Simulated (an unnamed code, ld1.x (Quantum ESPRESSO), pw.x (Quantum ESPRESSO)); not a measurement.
# Equation-of-state test of one PAW potential (Ni (Z = 28))

```json
{
 "Element": "nickel",
 "Generator": "ld1.x (Quantum ESPRESSO) 7.5",
 "Type": "PAW",
 "Functional": "PBEsol",
 "Relativity": "scalar-relativistic",
 "Frozen core": "[Ar]",
 "Valence charge": "10",
 "Reference configuration": "3d8 4s0 4p0 (charge +2)",
 "Partial waves": "4s (bound, empty): rcut 1.70, rcutus 2.15 bohr; 4s channel at 0.55 Ry: rcut 1.70, rcutus 2.15 bohr; 4p (bound, empty): rcut 1.90, rcutus 2.35 bohr; 4p channel at 3.25 Ry: rcut 1.90, rcutus 2.35 bohr; 3d (bound): rcut 1.05, rcutus 1.45 bohr; 3d channel at -1.5 Ry: rcut 1.05, rcutus 1.45 bohr; 4f channel at -0.15 Ry: rcut 2.15, rcutus 2.40 bohr; 4f channel at 1.55 Ry: rcut 2.15, rcutus 2.40 bohr",
 "Local potential": "all-electron potential smoothed inside 1.95 bohr (lloc = -1)",
 "Core correction": "none",
 "Augmentation charge": "BESSEL, radius 0.85 bohr"
}
```

Atomic tests: cutoffs needed: 50 Ry and 90 Ry (the cutoffs (Ry, on a coarse ladder) from which the occupation-weighted sum of valence levels, in a spherical-Bessel basis at the reference potential, stays within 10 and 1 mRy of its value at 400 Ry); ghost test: no extra level below or beside the all-electron valence levels (s, p, d, f tested) (spherical-Bessel basis up to 400 Ry, 20 bohr box); configuration tests: 1 of 7 tests not solved or not reliable.

Crystal test: fcc Ni in pw.x 7.5, no spin, 16³ k-points, Fermi–Dirac smearing 0.01 Ry, cutoffs 110/880 Ry. The reference is all-electron LAPW (unnamed code) with the same functional, mesh and smearing; V0 and B0 come from Birch–Murnaghan fits to the pressures at five volumes. Errors are pseudo minus all-electron; Δ is the rms difference of the E(V) curves that follow from these fits, minima aligned, over ±6 % about the mean V0. Mesh and smearing are coarse, so the numbers serve the comparison and aren't converged zero-temperature values; the lattice is a test structure that the element need not adopt. Spin polarisation and strong correlation are left out, which matters for this element.

All-electron: a0 = 3.462 Å (V0 = 10.37 Å³/atom), B0 = 230.4 GPa.

Problem. How far does the potential miss the all-electron equation of state?

Solution. mean pressure error (GPa): -7.30; a0 (Å): 3.424; a0 error (%): -1.08; B0 error (%): +5.1; Δ (meV/atom): 17.3. This is a poor potential for the solid. Atomic configuration tests: 1 of 7 tests not solved or not reliable.

```
V (Å³/atom)  P all-electron (GPa)  P pseudo (GPa)
      9.887                 12.41            3.83
     10.147                  5.34           -2.53
     10.407                 -0.77           -8.01
     10.667                 -6.04          -12.71
     10.927                -10.59          -16.76
```

Problem. At the middle volume, how do free energy and pressure move when the wave cutoff is lowered (ecutrho held at 880 Ry)?

Solution.

```json
{"cutoff (Ry)": "50", "shift of F (meV/atom)": "+131.2", "shift of P (GPa)": "-14.87"}
{"cutoff (Ry)": "66", "shift of F (meV/atom)": "+56.5", "shift of P (GPa)": "-1.85"}
{"cutoff (Ry)": "88", "shift of F (meV/atom)": "+2.7", "shift of P (GPa)": "-0.15"}
```

The run at the middle volume (145 k-points, 14 iterations) took about 54 s on one core of a shared host (Neoverse-V2, 96 threads, 742 GiB, load 28).
